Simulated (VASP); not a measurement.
# CdO: relaxation of cell and atoms with PBE

CdO:

```
CELL_PARAMETERS angstrom
2.83759 0.00000 0.00000
0.00000 2.83759 0.00000
0.00000 0.00000 2.83759
ATOMIC_POSITIONS crystal
Cd 0.00000 0.00000 0.00000
O 0.50000 0.50000 0.50000
```

The cell was built by a generator and needn't be a form met in nature.

| Quantity | Value |
| --- | --- |
| Program | VASP 6.6.1 |
| Task | relaxation of cell and atoms |
| Functional | PBE |
| Potentials or basis | VASP PAW PBE potentials, release 64 (Cd, O) |
| Cutoff | 520 eV |
| k mesh | 10 × 10 × 10 |
| Occupations | gaussian, width 0.1 eV |
| Spin | no spin polarisation |
| Target pressure | 0.0001 GPa |
| Further INCAR settings | ALGO = Fast; EDIFF = 1e-07; IBRION = 2; EDIFFG = -0.002; NSW = 80; ISIF = 3 |
| Target pressure | 0.0001 GPa |

* Relaxed volume: 12.70 Å³/atom
* Relaxed cell: a = 2.940 Å, b = 2.940 Å, c = 2.940 Å, α = 90.00°, β = 90.00°, γ = 90.00°
* Space group after relaxing (to 0.05 Å): Pm-3m (No. 221)
* Energy change on relaxing (the enthalpy is what falls): -65.0 meV/atom
* Ionic steps: 3
* Pressure after relaxing: 0.0 GPa
* Band gap on the k mesh: none (metal or under the smearing width)

Step by step:
```csv
step,energy change (eV),largest force (eV/Å),pressure (GPa),volume (Å³)
1,0.0000,0.0000,18.00,22.85
2,-0.0740,0.0000,-8.59,27.36
3,-0.1301,0.0000,-0.01,25.41
```

Final structure:
```
Cd O
1.0
     2.93974    0.00000    0.00000
     0.00000    2.93974    0.00000
     0.00000    0.00000    2.93974
Cd O
1 1
Cartesian
  0.0000 0.0000 0.0000
  1.4699 1.4699 1.4699
```

Levels at points of the mesh, in eV from the Fermi level:
```csv
k point,band 6,band 7,band 8,band 9,band 10,band 11,band 12,band 13
"(0.00, 0.00, 0.00)",-6.69,-1.64,-1.03,-1.03,-1.03,14.02,14.02,15.72
"(0.50, 0.00, 0.00)",-6.65,-4.35,-0.03,-0.03,4.19,5.37,14.58,14.67
"(0.50, 0.50, 0.00)",-6.33,-3.69,-3.69,-0.33,3.12,8.69,8.69,14.28
"(0.50, 0.50, 0.50)",-6.30,-0.91,-0.91,-0.91,5.63,5.63,5.63,9.06
```

It took 19 s on 1 thread of Intel(R) Xeon(R) Platinum 8488C (Sapphire Rapids) (shared host), peak memory 0.15 GiB.

Caveat: the cell is relaxed towards a set pressure, so the enthalpy falls and the energy may rise.
